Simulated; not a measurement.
This trial cell of Hf2TiTe5 was written down by chemical analogy (P-3m1, No. 164). Its size is a guess.

```xyz
8
Lattice="3.9500 0.0000 0.0000 -1.9750 3.4208 0.0000 0.0000 0.0000 16.0000" Properties=species:S:1:pos:R:3 pbc="T T T"
Hf    1.9750    1.1403    9.6800
Hf    0.0000    2.2805    6.3200
Ti    0.0000    0.0000    0.0000
Te    1.9750    1.1403   14.3200
Te    0.0000    2.2805    1.6800
Te    0.0000    0.0000    8.0000
Te    1.9750    1.1403    4.6400
Te    0.0000    2.2805   11.3600
```

Theory: DFT PBE, scalar-relativistic, plane waves, PAW. Cutoff 420 eV, Gaussian smearing, Γ-centred meshes. Cell and atoms relax first on a coarse mesh, the cell is then made exact in the group found at 0.06 to 0.08 Å, and last on a converged mesh; the steps can't lower the symmetry of their start. No spin polarisation.

A guess keeps its type if space group and coordination stay and the shape of the cell changes little (axis ratios within about 15 %, angles within 6°); the volume may change.

Question: Does this structure survive the relaxation?

Answer: It keeps its type. The symmetry stays P-3m1 (No. 164). The volume per atom grows by 8.9 %, from 27.0 to 29.4 Å³. The shortest distance goes from 2.83 Å (Hf–Te and Ti–Te) to 2.81 Å (Ti–Te). The ratio c/a of the conventional cell changes by a factor of 1.13. Counting neighbours within 15 % of an atom's shortest distance, the start has Hf 6, Te 3/6, Ti 6 and the end Hf 6, Te 3/6, Ti 6.

The last run used a 12×12×2 mesh (in the run's order of axes) for its 8-atom cell and Gaussian smearing of 0.10 eV. No dispersion correction is applied, so the spacing and binding between layers, chains or molecules are poorly described. These runs have no spin–orbit coupling, which can matter for Hf and Te. Symmetry constrained the relaxation, so the result can be a saddle point. Another cell of the same search, in P3m1, lies 55 meV/atom lower, so this cell isn't the stable form at this level.

In counts of neighbours, a slash parts the counts of unlike sites.

Wall time of the runs with 8 atoms in the input, where recorded: PBE single point, 52 s; PBE cell relaxation (3 runs), 64 s to 9.4 min each. They ran on one thread of Arm Neoverse V2. Launch command: `dft run input.yaml --threads 1 --pin off --max-ram 2560MiB --backend cpu --events-out ev --progress --plain --runs-dir out`. The times give a sense of scale, and aren't a controlled comparison. The hosts were shared with other jobs. The program was a development build.
